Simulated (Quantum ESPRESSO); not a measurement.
The system is CuO.

```
Cu O
1.0
     2.83633    0.00000    0.00000
    -1.41816    2.45633    0.00000
     0.00000    0.00000    2.76811
Cu O
1 1
Direct
  0.00000 0.00000 0.00000
  0.66667 0.33333 0.50000
```

Measurements of this composition are mostly on another form, of space group No. 15.

```yaml
Program: Quantum ESPRESSO 7.5
Task: phonons
Functional: AM05
Potentials_or_basis: GBRV 1.5 PBE
Cutoff: 762 eV
Density_cutoff: 6095 eV
k_mesh: 8 × 8 × 7
Occupations: cold, width 0.2 eV
Spin: no spin polarisation
Mixing_beta: 0.5
Most_SCF_iterations: 120
SCF_threshold: 4e-10 Ry
```

The cell and the atoms were relaxed first, to 9.25 Å³/atom (a = 2.835 Å, b = 2.835 Å, c = 2.658 Å, α = 90.00°, β = 90.00°, γ = 120.00°), and the response was taken there.

```
CELL_PARAMETERS angstrom
2.83496 0.00000 0.00000
-1.41748 2.45515 0.00000
0.00000 0.00000 2.65803
ATOMIC_POSITIONS crystal
Cu 0.00000 0.00000 0.00000
O 0.66667 0.33333 0.50000
```

Task: Which optical modes does the crystal have at the zone centre, and which show in infrared and Raman spectra?

Result: The optical modes are E' + A''2. Infrared active: E' + A''2. Raman active: E'.

Optical modes at Γ, degenerate ones joined:
| cm⁻¹ | components | symmetry | active in |
| --- | --- | --- | --- |
| 202i | 2 | E' | IR and Raman |
| 310 | 1 | A''2 | IR |

Caveat: the k mesh is coarse; the mesh is thin for the phonons of a metal; the potentials were made for another functional, which shifts forces and pressure; some modes are imaginary; an odd number of electrons without spin polarisation forces a metal; a magnetic or distorted state may lie lower; the run has no spin polarisation.

Run time: the AM05 phonon run behind this took 5 min of wall time on one thread of Arm Neoverse V1. The host was shared, so the time is rough.
